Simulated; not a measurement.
Relaxation: InHgS2

The command:

```bash
dft run input.yaml --threads 2 --pin off --max-ram 3584MiB --backend cpu --events-out ev --progress --plain --runs-dir out
```

Input:

```yaml
crystal:
  lattice:
    - [-3.83816057, 3.84341164, 3.26926706]
    - [3.8291792, -3.84644922, 3.26225235]
    - [3.84288912, 3.85117777, -3.27285104]
  atoms:
    - { symbol: In, position: [0.749402, 0.252076, 0.492117] }
    - { symbol: In, position: [0.243276, 0.743887, 0.503479] }
    - { symbol: S, position: [0.677429, 0.182253, 0.852183] }
    - { symbol: S, position: [0.177113, 0.319871, 0.504644] }
    - { symbol: S, position: [0.330614, 0.838801, 0.163924] }
    - { symbol: S, position: [0.820346, 0.669587, 0.484176] }
    - { symbol: Hg, position: [0.250261, 0.244836, 0.992362] }
    - { symbol: Hg, position: [0.742518, 0.750861, 0.999982] }
kpoints:
  mp_grid: { grid: [4, 4, 4], shift: [0.0, 0.0, 0.0] }
magnetization:
  spin_polarized: false
scf:
  occupations: { method: fermi_dirac, width: 0.05 }
  lower_state_search: "off"
hamiltonian:
  pseudopotentials: { kind: paw }
  xc: r2scan
basis:
  ecutwfc: 500
  fft_grid_basis: typed
relax:
  max_steps: 60
  cell: { p_target: 0.0 }
output:
  forces: true
  stress: true
  eigenvalues: true
  populations: true
  elf: true
  write_potential: true
  volumetric_format: npy
  dos:
    e_range: [-12, 8]
    de: 0.05
    projected: { site_lists: { Hg: [Hg], In: [In], S: [S] } }
  bader: false
checkpoint:
  read: saved_state
```

Origin of the cell: a known structure type with other elements, at an estimated volume, so it need not be a known compound.

The saved state is a converged single point of the same cell.

Steps («new basis» is an SCF on plane waves selected anew at the same cell):

```tsv
step	ΔF (meV/atom)	max force component (eV/Å)	P (GPa)	volume (Å³)	SCF iterations	step was
1	0.0	0.662	-0.43	192.79	6	accepted
2	-0.7	0.715	0.07	191.58	7	accepted
3	-11.2	0.216	0.07	188.33	8	accepted
4	-19.3	0.179	-0.15	190.86	7	accepted
5	-34.6	0.387	0.30	192.20	8	accepted
6	-64.3	0.704	0.48	195.16	7	accepted
7	-86.9	0.397	0.22	197.59	7	accepted
8	-110.0	0.354	0.40	201.39	7	accepted
9	-132.9	0.308	0.23	206.39	7	accepted
10	-149.5	0.197	0.51	207.27	7	accepted
11	-160.1	0.125	0.02	211.67	7	accepted
12	-165.3	0.099	-0.32	215.54	7	accepted
13	-166.1	0.543	0.45	215.55	7	accepted
14	-167.8	0.281	-0.07	215.71	6	accepted
15	-169.3	0.073	-0.22	219.50	7	accepted
16	-170.0	0.018	-0.04	217.37	8	accepted
17	-170.1	0.015	0.00	217.17	6	accepted
18	-170.1	0.002	0.00	217.22	6	accepted
19	-171.2	0.002	0.01	217.22	7	new basis
```

Before:

Space group P1 (No. 1); the run's cell has a = 6.340 Å, b = 6.332 Å, c = 6.349 Å, α = 105.55°, β = 105.34°, γ = 117.95°. Shortest distances: In–S 2.42 Å, In–In 3.18 Å, Hg–S 3.20 Å, Hg–Hg 3.24 Å, S–S 3.59 Å.

The relaxed structure.

Space group P1 (No. 1); the run's cell has a = 7.065 Å, b = 7.091 Å, c = 6.270 Å, α = 96.11°, β = 113.09°, γ = 123.84°. Shortest distances: Hg–S 2.41 Å, In–S 2.46 Å, In–In 3.23 Å, Hg–Hg 3.28 Å.

```xyz
8
Lattice="-4.7840 4.0014 3.3183 4.7998 -4.0063 3.3448 4.1274 3.3506 -3.3251" Properties=species:S:1:pos:R:3 pbc="T T T"
In   -0.3236    3.6629    2.0296
In    4.4745   -0.3351    2.1455
S     1.2993    4.5663    0.4166
S     3.2694    1.0910    0.4318
S     2.8515   -1.2386    3.7598
S     0.8816    2.2369    3.7429
Hg    4.1318    3.3420   -2.9432
Hg    4.1398    3.3391    0.4446
```

- Free energy lowered by: 171.2 meV/atom
- Volume change: 12.67 %
- Final pressure: 0.01 GPa
- Relaxation steps listed: 19
- Formation energy (elements under the same functional, gases as molecules, uncorrected): -0.445 eV/atom
- Gap on the mesh: 1.64 eV

Caveats: no dispersion correction, so spacings can come out too large where layers or molecules are weakly bound; no spin-orbit coupling, though heavy elements are present.

Time: 14 min on 2 threads of Arm Neoverse V2, on a shared host, peak memory 1.3 GiB, from a saved density.
